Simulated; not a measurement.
Computed with an electronic-structure code, DFT PBE, scalar-relativistic, plane waves, PAW. Settings: cutoff 420 eV, Γ-centred meshes spaced at most about 0.3 Å⁻¹ (2π included), Gaussian smearing. No spin polarisation in the final relaxations.

Temperature and zero-point effects are left out.

Two forms of SiGeC2 were relaxed alike.

1.

```cif
data_structure
_symmetry_space_group_name_H-M 'P6_3mc'
_symmetry_Int_Tables_number 186
_cell_length_a 3.1744
_cell_length_b 3.1744
_cell_length_c 10.3942
_cell_angle_alpha 90.000
_cell_angle_beta 90.000
_cell_angle_gamma 120.000
_cell_volume 90.71
loop_
_atom_site_label
_atom_site_type_symbol
_atom_site_symmetry_multiplicity
_atom_site_Wyckoff_symbol
_atom_site_fract_x
_atom_site_fract_y
_atom_site_fract_z
_atom_site_occupancy
Si1 Si 2 a 0.00000 0.00000 0.68723 1
Ge1 Ge 2 b 0.66667 0.33333 0.93832 1
C1 C 2 b 0.66667 0.33333 0.74469 1
C2 C 2 a 0.00000 0.00000 0.50576 1
```

2.

```cif
data_structure
_symmetry_space_group_name_H-M 'P3m1'
_symmetry_Int_Tables_number 156
_cell_length_a 3.1692
_cell_length_b 3.1692
_cell_length_c 5.2159
_cell_angle_alpha 90.000
_cell_angle_beta 90.000
_cell_angle_gamma 120.000
_cell_volume 45.37
loop_
_atom_site_label
_atom_site_type_symbol
_atom_site_symmetry_multiplicity
_atom_site_Wyckoff_symbol
_atom_site_fract_x
_atom_site_fract_y
_atom_site_fract_z
_atom_site_occupancy
Si1 Si 1 b 0.33333 0.66667 0.00579 1
Ge1 Ge 1 c 0.66667 0.33333 0.50440 1
C1 C 1 b 0.33333 0.66667 0.36965 1
C2 C 1 c 0.66667 0.33333 0.89017 1
```

Problem. Which would you expect to be lower, and how large is the difference?

Solution. Cell 1 is lower, by 7 meV/atom. Cell 1 has space group P6_3mc (No. 186), 11.3 Å³/atom and a gap of 2.31 eV on its mesh; cell 2 has Si and Ge ordered on wurtzite sites, space group P3m1 (No. 156), 11.3 Å³/atom and a gap of 2.31 eV. Counting C atoms around Ge and Si (those within 1.25 times the shortest such distance or 1.15 times the sum of covalent radii), cell 1 and cell 2 both have Si 4, Ge 4. Even the lower one lies +0.13 eV/atom against the reference forms of the elements (uncorrected), so neither is stable at this level. Both come from invented guesses. A third cell relaxed alike, in P-4m2, lies 5 meV/atom below the lower of the two.

Kohn–Sham gaps at this level usually fall short of measured ones. Cells relaxed within their symmetry can be saddle points.

Cost: 3 of the runs behind this (PBE cell relaxation; inputs of 4 to 8 atoms) took 19 to 67 s of wall time each, on one thread of Arm Neoverse V1. Launch command: `dft run input.yaml --threads 1 --pin off --max-ram 2560MiB --backend cpu --events-out ev --progress --plain --runs-dir out`. The hosts were shared with other jobs. The program was a development build.
